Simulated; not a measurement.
Computed with DFT PBE, scalar-relativistic, plane waves, PAW. Settings: cutoff 420 eV, Γ-centred meshes spaced at most about 0.3 Å⁻¹, and about 0.25 Å⁻¹ or finer for metals (2π included), Gaussian smearing. No spin polarisation.

These are static total energies at zero pressure.

Compare these two cells of Sr₃Hf, each relaxed at this level.

A.

```xyz
4
Lattice="-2.7412 2.7412 5.3776 2.7412 -2.7412 5.3776 2.7412 2.7412 -5.3776" Properties=species:S:1:pos:R:3 pbc="T T T"
Sr    0.0000    0.0000    5.3776
Sr    2.7412    0.0000    2.6888
Sr    0.0000    2.7412    2.6888
Hf    0.0000    0.0000    0.0000
```

B.

```xyz
8
Lattice="7.8574 0.0000 0.0000 -3.9287 6.8047 0.0000 0.0000 0.0000 6.1289" Properties=species:S:1:pos:R:3 pbc="T T T"
Sr    3.9287    4.4193    1.5322
Sr   -1.8628    5.6120    4.5967
Sr    2.0659    1.1927    1.5322
Sr    0.0000    2.3855    4.5967
Sr    5.7916    1.1927    1.5322
Sr    1.8628    5.6120    4.5967
Hf    0.0000    4.5365    1.5322
Hf    3.9287    2.2682    4.5967
```

Question: Which form is favoured at zero pressure, and by what margin per atom?

Answer: B is lower, by 28 meV/atom. A has the TiAl3 (D0_22) type, space group I4/mmm (No. 139), 40.4 Å³/atom and no gap on its mesh; B has the Ni3Sn (D0_19) type, space group P6_3/mmc (No. 194), 41.0 Å³/atom and no gap. Even the lower one lies +0.61 eV/atom against the reference forms of the elements (uncorrected), so neither is stable at this level. In A, Sr on a site of symmetry 4/mmm has 8 Sr at 3.84 Å and 4 Hf at 3.88 Å; around Sr on a site of symmetry -4m2 lie 4 Hf at 3.84 Å and 8 Sr at 3.84–3.88 Å; Hf has 12 Sr at 3.84–3.88 Å. In B, Sr has 6 Sr at 3.73–3.88 Å, 4 Hf at 3.74–3.93 Å and 2 Sr at 4.13 Å; Hf is surrounded by 12 Sr at 3.74–3.93 Å. Both come from invented guesses.

For metals, differences of a few meV/atom aren't resolved. These runs have no spin–orbit coupling, which can matter for Hf. Cells relaxed within their symmetry can be saddle points.
